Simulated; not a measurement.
**How far is this Zr3Ti2C5 from the hull?**

Level of theory: DFT PBE, scalar-relativistic, plane waves, PAW. All cells share a 420 eV cutoff and Γ-centred k meshes spaced at most about 0.3 Å⁻¹ (about 0.25 or finer for metals, 2π included). No spin polarisation.

Formation energies are uncorrected and refer to the elements' standard structures at the same level.

Temperature and zero-point effects are left out. The reference form of C is held partly by dispersion forces, which this level lacks.

The competitors are the elements and 10 reference phases of this chemical system (from databases or known types, among them Ti2C, Ti3C2, Ti8C5, TiC, Zr10C9, ZrC, ZrTi, ZrTi2), relaxed at the same level; other known phases may be missing.

The candidate was reached from: Zr and Ti ordered on rock salt sites.

```cif
data_structure
_symmetry_space_group_name_H-M 'I4/mmm'
_symmetry_Int_Tables_number 139
_cell_length_a 3.2473
_cell_length_b 3.2473
_cell_length_c 22.7729
_cell_angle_alpha 90.000
_cell_angle_beta 90.000
_cell_angle_gamma 90.000
_cell_volume 240.14
loop_
_atom_site_label
_atom_site_type_symbol
_atom_site_symmetry_multiplicity
_atom_site_Wyckoff_symbol
_atom_site_fract_x
_atom_site_fract_y
_atom_site_fract_z
_atom_site_occupancy
Zr1 Zr 4 e 0.00000 0.00000 0.10488 1
Zr2 Zr 2 b 0.50000 0.50000 0.00000 1
Ti1 Ti 4 e 0.50000 0.50000 0.20364 1
C1 C 2 a 0.00000 0.00000 0.00000 1
C2 C 4 e 0.50000 0.50000 0.10530 1
C3 C 4 e 0.00000 0.00000 0.20463 1
```

Task: Where does it stand against these competitors?

Result: Not stable. Its formation energy is -0.780 eV/atom. The lowest competing mixture at this composition is this:

```json
{"phase": "TiC", "space group": "Fm-3m (No. 225)", "source": "textbook type", "share of atoms": "0.4000", "ΔE_f (eV/atom)": "-0.831"}
{"phase": "ZrC", "space group": "Fm-3m (No. 225)", "source": "textbook type", "share of atoms": "0.6000", "ΔE_f (eV/atom)": "-0.858"}
```

The mixture lies at -0.847 eV/atom, and the candidate lies 67 meV/atom above it (68 meV/atom from unrounded values). The candidate matches no cell in the subsets of the Crystallography Open Database and the Materials Project at hand. It is metastable at best. Whether it is a true minimum wasn't tested by phonons.
